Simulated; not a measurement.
Level of theory: DFT PBE, scalar-relativistic, plane waves, PAW. Settings: cutoff 420 eV, Γ-centred meshes spaced at most about 0.3 Å⁻¹, and about 0.25 Å⁻¹ or finer for metals (2π included), Gaussian smearing. No spin polarisation.

Each guess is relaxed in cell and atoms at zero pressure, on a coarse mesh first where it starts far from rest and then on a converged one. The steps can't lower the symmetry of the start, but it can rise. Energies are static (0 K, no zero-point motion).

Two unrelaxed guesses for Li4TaO:

A.

```yaml
crystal:
  lattice:
    - [2.40758, -4.07622, 0.00000]
    - [2.40758, 4.07622, 0.00000]
    - [0.00000, 0.00000, 3.79126]
  atoms:
    - { symbol: Li, position: [0.33700, 0.66300, 0.00000] }
    - { symbol: Li, position: [0.66300, 0.33700, 0.00000] }
    - { symbol: Li, position: [0.50000, 0.00000, 0.50000] }
    - { symbol: Li, position: [0.00000, 0.50000, 0.50000] }
    - { symbol: Ta, position: [0.50000, 0.50000, 0.50000] }
    - { symbol: O, position: [0.00000, 0.00000, 0.00000] }
```

B.

```yaml
crystal:
  lattice:
    - [3.13939, 0.00000, 0.00000]
    - [-1.56969, 2.71879, 0.00000]
    - [0.00000, 0.00000, 6.97077]
  atoms:
    - { symbol: Li, position: [0.66667, 0.33333, 0.23369] }
    - { symbol: Li, position: [0.33333, 0.66667, 0.76631] }
    - { symbol: Li, position: [0.33333, 0.66667, 0.23369] }
    - { symbol: Li, position: [0.66667, 0.33333, 0.76631] }
    - { symbol: Ta, position: [0.00000, 0.00000, 0.00000] }
    - { symbol: O, position: [0.00000, 0.00000, 0.50000] }
```

Task: Which guess leads to the lower structure, and by how much?

Result: B ends lower, by 0.43 eV/atom. A: Cmmm at 12.4 Å³/atom → Cmmm at 12.3 Å³/atom; B: P6/mmm at 9.9 Å³/atom → P6/mmm at 10.9 Å³/atom. Counting Li or Ta atoms around O (for each partner element, those within 1.25 times its shortest distance or 1.15 times the sum of covalent radii, where it is the nearest in units of that sum or under 1.3), the end of A has O 8 and the end of B has O 12. End of A. Conventional cell: a = 2.953 Å, b = 11.256 Å, c = 4.450 Å. Around Li on a site of symmetry m2m lie 2 O at 2.06 Å, 2 Ta at 2.65 Å, 7 Li at 2.72–2.95 Å and 2 Li at 3.12 Å; Ta is surrounded by 4 Li at 2.65 Å, 4 O at 2.67 Å, 4 Li at 2.91 Å and 2 Ta at 2.95 Å; O is surrounded by 4 Li at 2.06 Å and 4 Ta at 2.67 Å; 1 more site not described. End of B. Conventional cell: a = 3.210 Å, c = 7.325 Å. Li is surrounded by 3 Li at 1.85 Å, 3 O at 2.22 Å, 1 Li at 2.44 Å, 3 Li at 3.06 Å, 3 Ta at 3.07 Å and 6 Li at 3.21 Å; Ta has 12 Li at 3.07 Å and 6 Ta at 3.21 Å; around O lie 12 Li at 2.22 Å.

Ends held by symmetry can be saddle points. Neither end is the lowest form computed: that has space group P4/mmm (No. 123) and lies 0.32 eV/atom below the better end. Spin–orbit coupling, which can matter for Ta, is left out. A magnetic state wasn't ruled out in cells without spin, among them P6/mmm, Cmmm. Some types were kept out of the candidates beforehand, so the set may lack a known form.
